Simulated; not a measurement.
Computed with an electronic-structure code, DFT PBE, scalar-relativistic, plane waves, PAW. All cells share a 420 eV cutoff and Γ-centred k meshes spaced at most about 0.3 Å⁻¹ (about 0.25 or finer for metals, 2π included). No spin polarisation.

All energies are static (0 K, no zero-point motion).

Two forms of ZrPd₂Se₅ were relaxed alike.

A.

```xyz
16
Lattice="3.5859 0.0000 0.0000 0.0000 16.1159 0.0000 0.0000 0.0000 6.8191" Properties=species:S:1:pos:R:3 pbc="T T T"
Zr    0.0000    8.0579    1.6335
Zr    1.7929    0.0000    5.1857
Pd    1.7929    5.5450    2.9640
Pd    1.7929   10.5708    2.9640
Pd    0.0000    2.5129    3.8552
Pd    0.0000   13.6030    3.8552
Se    1.7929    6.3208    0.5688
Se    1.7929    9.7950    0.5688
Se    1.7929    8.0579    3.7270
Se    0.0000   11.2112    4.5448
Se    0.0000    4.9047    4.5448
Se    0.0000    1.7371    6.2504
Se    0.0000   14.3787    6.2504
Se    0.0000    0.0000    3.0921
Se    1.7929    3.1532    2.2743
Se    1.7929   12.9626    2.2743
```

B.

```xyz
16
Lattice="2.6121 -6.3333 0.0000 2.6121 6.3333 0.0000 0.0000 0.0000 12.2019" Properties=species:S:1:pos:R:3 pbc="T T T"
Zr    2.6121    3.7134    3.0505
Zr    2.6121   -3.7134    9.1514
Pd    2.6121   -4.4988    5.3820
Pd    2.6121   -4.4988    0.7190
Pd    2.6121    4.4988    6.8199
Pd    2.6121    4.4988   11.4829
Se    2.6121    5.7497    4.6240
Se    2.6121    2.3346    5.4950
Se    2.6121    5.7497    1.4770
Se    2.6121    2.3346    0.6059
Se    2.6121   -5.7497    7.5779
Se    2.6121   -2.3346    6.7068
Se    2.6121   -5.7497   10.7249
Se    2.6121   -2.3346   11.5960
Se    2.6121    3.3356    9.1514
Se    2.6121   -3.3356    3.0505
```

**Question.** Which would you expect to be lower, and how large is the difference?

**Answer.** A is lower, by 62 meV/atom. A has space group Pmmn (No. 59), 24.6 Å³/atom and no gap on its mesh; B has space group Cmcm (No. 63), 25.2 Å³/atom and no gap. Counting Se atoms around Pd and Zr (those within 1.25 times the shortest such distance or 1.15 times the sum of covalent radii, 1.27 where that leaves under three), A has Zr 6, Pd 5 and B has Zr 6, Pd 6. Both come from invented guesses. The lowest form computed isn't among them: it has space group P-3m1 (No. 164), 24.2 Å³/atom and lies 23 meV/atom below the best shown.

No dispersion correction is applied, so the spacing and binding between layers, chains or molecules are poorly described (Pmmn), and this can change margins and order among such cells. Cells relaxed within their symmetry can be saddle points. Some candidate types were left out of the draw beforehand, so a known form may be missing.
